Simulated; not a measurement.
An input:

```yaml
crystal:
  lattice:
    - [0.0, 3.7566440997, 3.7566440997]
    - [3.7566440997, 0.0, 3.7566440997]
    - [3.7566440997, 3.7566440997, 0.0]
  atoms:
    - { symbol: Cs, position: [0.0, 0.0, 0.0] }
hamiltonian:
  xc: pbesol
  pseudopotentials:
    kind: paw
    paw:
      Cs: "pseudopotentials/Cs.paw"
basis:
  ecutwfc: 420
  fft_grid_basis: typed
kpoints:
  mp_grid: { grid: [8, 8, 8], shift: [0, 0, 0] }
magnetization:
  spin_polarized: false
scf:
  occupations: { method: fermi_dirac, width: 0.1 }
  lower_state_search: "off"
output:
  stress: true
```

and its output:

```
Warning: the record states the generating functional pbe (its physics header spells it `PBE`), which answers neither for hamiltonian.xc's functional nor for the pbesol family's — results may be inconsistent (PPs are generated against a specific XC)
Engine: dft, x86_64-unknown-linux-gnu
Pseudopotentials: kind: paw
Pseudopotential: Cs, paw, valence charge 9, recommended cutoff 420 eV (normal) 
Functional definition: PBEsol
  exchange = pbesol_x
  correlation = pbesol_c
Crystal: 1 atoms, lattice volume = 106.030 Å³
Basis set: ecut = 420 eV, 2085 PW (Γ)
Bands: 9, of which v1, the nominal top of the filled ones, is band 5 counted from 1 (4 counted from 0)
Symmetry: 48 space group operations
Space group: Fm-3m (ITA 225), of the structure as read, at distance tolerance 4.7e-5 Å
k-points: 29 of 512
Non-local potential: Cs, projectors of the file, l = 0: 3, l = 1: 2, l = 2: 2, l = 3: 2
PAW form: soft (Blöchl's): semilocal exchange-correlation on the pseudo side does not see the compensation charge
PAW frozen core: Cs, regenerated for the run's functional, and the local potential with it (the file was generated under x = pbe(κ = 0.804, μ = 0.2195149727645171), c = pbe(β = 0.06672455060314922))
PAW one-centre angular grid: Cs, 194 points (default); XC on 64 Gauss nodes
Initial density: superposition of atomic densities (neutral atoms: chi_scale 0, normalization atom), corrected by the library's trained network
Initial wavefunctions: pseudopotential atomic-orbital guess
Functional: x = pbesol(κ = 0.804, μ = 0.12345679012345678), c = pbesol(β = 0.046)
SCF iter   1: F=—  HF=-5585.812818 eV  |F-HF|=—  |Δ(HF+E_count)|=         —  Δρ=5.01e-4  dr2=1.58e-4  ethr=1.77e-3  ⟨swp⟩=6.0  Hψ=2132  notcnv=0
SCF iter   2: F=—  HF=-5585.813226 eV  |F-HF|=—  |Δ(HF+E_count)|=   4.09e-4  Δρ=3.12e-4  dr2=6.88e-5  ethr=1.76e-6  ⟨swp⟩=2.4  Hψ=643  notcnv=0
SCF iter   3: F=—  HF=-5585.813319 eV  |F-HF|=—  |Δ(HF+E_count)|=   9.32e-5  Δρ=6.71e-5  dr2=8.24e-6  ethr=7.64e-7  ⟨swp⟩=2.0  Hψ=396  notcnv=0
SCF iter   4: F=—  HF=-5585.813321 eV  |F-HF|=—  |Δ(HF+E_count)|=   2.15e-6  Δρ=2.94e-5  dr2=2.74e-6  ethr=9.16e-8  ⟨swp⟩=2.0  Hψ=396  notcnv=0
SCF iter   5: F=—  HF=-5585.813323 eV  |F-HF|=—  |Δ(HF+E_count)|=   1.23e-6  Δρ=1.34e-5  dr2=2.98e-7  ethr=3.04e-8  ⟨swp⟩=1.7  Hψ=280  notcnv=0
SCF iter   6: F=-5585.813323 eV  HF=-5585.813323 eV  |F-HF|=5.42e-9  |Δ(HF+E_count)|=   4.13e-8  Δρ=4.30e-6  dr2=2.50e-8  ethr=1.11e-9  ⟨swp⟩=4.0  Hψ=791  notcnv=0
SCF 1 converged in 6 iterations: F = -5585.813323 eV  dr2 = 2.50e-8
SCF converged after 6 iterations
Free energy (F): -5585.813323 eV
Harris-Foulkes:  -5585.813323 eV  (|F-HF|=5.42e-9)
Internal energy: -5585.769681 eV  (E = F + TS)
E sigma→0 (E₀):  -5585.791502 eV
Entropy (-TS):   -0.043641 eV (-43.641 meV/atom)
Fermi energy:    2.486874 eV
--- Per-component energies (eV) ---
  E_band       = -89.105202
  E_kinetic    = 141.049574
  E_local      = -379.654750  (includes V_loc(G=0)·N_el)
  E_nonlocal   = 31.309109
  E_hartree    = 132.194170
  E_xc         = -171.347083
  E_vxc        = -124.337746  (∫ρ·V_xc dr)
  E_paw        = -4983.585295  (= ΣΔE_a)
  E_vpaw       = -21.856683  (= ΣTr[D̂ρ^β])
  E_aug_tail   = -0.000001  (compensation charges beyond the density's cutoff)
  E_ewald      = -355.879564
  E_core_change = 0.144160  (= ΣΔE_core)
  E_smearing   = -0.043641  (= −TS)
  E_closure    = -0.000000  (closes the sum)
  Σ components = -5585.813323   (vs F -5585.813323, Δ=0.00e0)
--- Stress (GPa, compression-positive) ---
        0.064167       0.000000      -0.000000
        0.000000       0.064167       0.000000
        0.000000       0.000000       0.064167
  P = ⅓ Tr σ = 0.0642 GPa (0.642 kbar)
```

Launched by

```sh
dft run input.yaml --threads 2 --pin off --max-ram 5120MiB --backend cpu --events-out ev --progress --plain --runs-dir out
```

On 2 threads of Intel(R) Xeon(R) 6975P-C (Granite Rapids) (shared host) this took about 0.74 s of wall time and 1.2 s of CPU time.
